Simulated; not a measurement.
ScIn₃As: competing structures

Theory: DFT PBE, scalar-relativistic, plane waves, PAW. Settings: cutoff 420 eV, Γ-centred meshes spaced at most about 0.3 Å⁻¹, and about 0.25 Å⁻¹ or finer for metals (2π included), Gaussian smearing. No spin polarisation.

Energies over the elements count from the elements' standard structures at the same level, with no fitted energy shifts.

Temperature and zero-point effects are left out. The comparison covers the computed candidates alone. The reference form of As is held partly by dispersion forces, which this level lacks.

Invented guesses were relaxed alike, and ends that match in structure were merged. ΔE counts from the first row. Coordination counts In or Sc atoms around As (for each partner element, those within 1.25 times its shortest distance or 1.15 times the sum of covalent radii, where it is the nearest in units of that sum or under 1.3; a plus sign parts groups by distance over the sum of covalent radii). The ends were matched against large subsets of the Crystallography Open Database and the Materials Project, so a missing match doesn't prove that a structure is unreported.

| # | reached from | type and space group | atoms | Å³/atom | coordination | ΔE (meV/atom) | gap on mesh (eV) | in databases |
| --- | --- | --- | --- | --- | --- | --- | --- | --- |
| 1 | a cell proposed by chemical analogy | P4/nmm (No. 129) | 10 | 26.5 | As 5+1 | 0 | 0.00 | no match |
| 2 | a cell proposed by chemical analogy | R3m (No. 160) | 5 | 26.2 | As 3+3 | 135 | 0.00 | no match |
| 3 | random cell | P4mm (No. 99) | 5 | 28.1 | As 2+4 | 395 | 0.00 | no match |

The lowest: Space group P4/nmm (No. 129), tetragonal, a = 3.792 Å, c = 18.411 Å. Around Sc lie 5 As at 2.70–2.75 Å, 8 Sc at 3.64–3.79 Å and 4 In at 4.13 Å; In on its first site is surrounded by 8 In at 3.24–3.37 Å and 5 In at 3.79–3.98 Å; around In on its second site lie 8 In at 3.30–3.37 Å and 6 In at 3.79–3.98 Å; around In on its third site lie 1 As at 2.86 Å, 4 In at 3.24 Å and 5 In at 3.79–3.87 Å; around As lie 5 Sc at 2.70–2.75 Å and 1 In at 2.86 Å. Its energy over the elements is −0.42 eV/atom. Whether it is stable depends on the other phases of the system, which aren't compared here. An observed structure of this formula, if there is one, may be missing.

```cif
data_structure
_symmetry_space_group_name_H-M 'P4/nmm:1'
_symmetry_Int_Tables_number 129
_cell_length_a 3.7918
_cell_length_b 3.7918
_cell_length_c 18.4113
_cell_angle_alpha 90.000
_cell_angle_beta 90.000
_cell_angle_gamma 90.000
_cell_volume 264.71
loop_
_atom_site_label
_atom_site_type_symbol
_atom_site_symmetry_multiplicity
_atom_site_Wyckoff_symbol
_atom_site_fract_x
_atom_site_fract_y
_atom_site_fract_z
_atom_site_occupancy
Sc1 Sc 2 c 0.00000 0.50000 0.93300 1
In1 In 2 c 0.50000 0.00000 0.33627 1
In2 In 2 c 0.50000 0.00000 0.55245 1
In3 In 2 c 0.00000 0.50000 0.23732 1
As1 As 2 c 0.50000 0.00000 0.91790 1
```

The second: Space group R3m (No. 160), trigonal, a = 3.906 Å, c = 29.707 Å. Sc is surrounded by 3 As at 2.68 Å and 3 In at 3.17 Å; around In on its first site lie 3 As at 2.87 Å and 3 In at 3.25 Å; around In on its second site lie 3 In at 3.09 Å and 3 Sc at 3.17 Å; As has 3 Sc at 2.68 Å and 3 In at 2.87 Å; 1 more site not described. Counting In or Sc atoms around As, the first has As 5+1 and the second has As 3+3. Cells relaxed within their symmetry can be saddle points. Some candidate types were left out of the draw beforehand, so a known form may be missing.
